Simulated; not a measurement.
**SrPd5: a bulk modulus from differences**

The cell was reached from a generator's guess, though it ends in a space group that the part of the Crystallography Open Database at hand lists for this formula.

Computed with DFT PBE, scalar-relativistic, plane waves, PAW. Plane waves to 420 eV, a 6×6×8 mesh through Γ for the 6-atom cell and 0.10 eV Gaussian smearing; no spin polarisation.

```yaml
crystal:
  lattice:
    - [5.45970, 0.00000, 0.00000]
    - [-2.72985, 4.72824, 0.00000]
    - [0.00000, 0.00000, 4.43393]
  atoms:
    - { symbol: Sr, position: [0.00000, 0.00000, 0.00000] }
    - { symbol: Pd, position: [0.66667, 0.33333, 0.00000] }
    - { symbol: Pd, position: [0.50000, 0.00000, 0.50000] }
    - { symbol: Pd, position: [0.50000, 0.50000, 0.50000] }
    - { symbol: Pd, position: [0.00000, 0.50000, 0.50000] }
    - { symbol: Pd, position: [0.33333, 0.66667, 0.00000] }
```

The cell was set to several volumes, with shape and atoms relaxed at each where symmetry leaves them free. Pressure is positive in compression, and energies count from the lowest row. No row has a gap on its mesh.

| row | V (Å³/atom) | P (GPa) | ΔE (meV/atom) |
| --- | --- | --- | --- |
| 1 | 16.788 | 19.10 | 119.7 |
| 2 | 17.360 | ? | ? |
| 3 | 17.932 | 7.80 | 26.2 |
| 4 | 18.504 | 3.55 | 6.1 |
| 5 | 19.077 | 0.02 | 0.0 |
| 6 | 19.649 | -2.92 | 5.4 |
| 7 | 20.221 | -5.35 | 20.4 |
| 8 | 20.984 | -7.94 | 52.4 |

Question: Find B = −V·ΔP/ΔV from rows 4 and 6 and from rows 1 and 3, and from the two its slope B′ and its value B0 at zero pressure.

Answer: Rows 4 and 6 give −(18.504 + 19.649)/2 × (-2.92 − (3.55))/(19.649 − 18.504) = 107.8 GPa at a mean pressure of 0.31 GPa. Rows 1 and 3 give −(16.788 + 17.932)/2 × (7.80 − (19.10))/(17.932 − 16.788) = 171.5 GPa at a mean pressure of 13.45 GPa. So B′ = (171.5 − 107.8)/(13.45 − (0.31)) = 4.85 and B0 = 107.8 − 4.85 × (0.31) = 106.3 GPa. A third-order Birch–Murnaghan fit to all the energies gives B0 = 107.2 GPa and B′ = 5.2.

Question: Estimate the pressure and energy of row 2.

Answer: From row 5, V0 = 19.077 × (1 + (0.02)/106.3) = 19.081 Å³/atom. Murnaghan's form P = (B0/B′)·[(V0/V)^B′ − 1] gives (106.3/4.85) × [(19.081/17.360)^4.85 − 1] = 12.75 GPa; the computed pressure is 12.92 GPa, so the estimate is off by -0.17 GPa. The work of compression from row 3, with the mean of the two pressures, gives ΔE = 26.2 + (12.75 + 7.80)/2 × (17.932 − 17.360)/160.2 × 1000 = 62.9 meV/atom (1 eV/Å³ = 160.2 GPa); the computed value is 62.9 meV/atom.

All volumes keep the k mesh of the relaxed cell. A later test with randomly moved atoms came back to the same energy, though modes that don't fit the test's cell weren't probed.

Wall time of the runs with 6 atoms in the input, where recorded: PBE fixed-volume relaxation (7 runs), 45 to 65 s each; PBE cell relaxation (2 runs), 41 s to 1.7 min each. They ran on one thread of Intel Xeon at 2.5 GHz (Skylake/Cascade Lake). Launch command: `dft run input.yaml --threads 1 --pin off --max-ram 2560MiB --backend cpu --events-out ev --progress --plain --runs-dir out`. The times give a sense of scale, and aren't a controlled comparison. The hosts were shared, so the times are rough. The program was a development build.
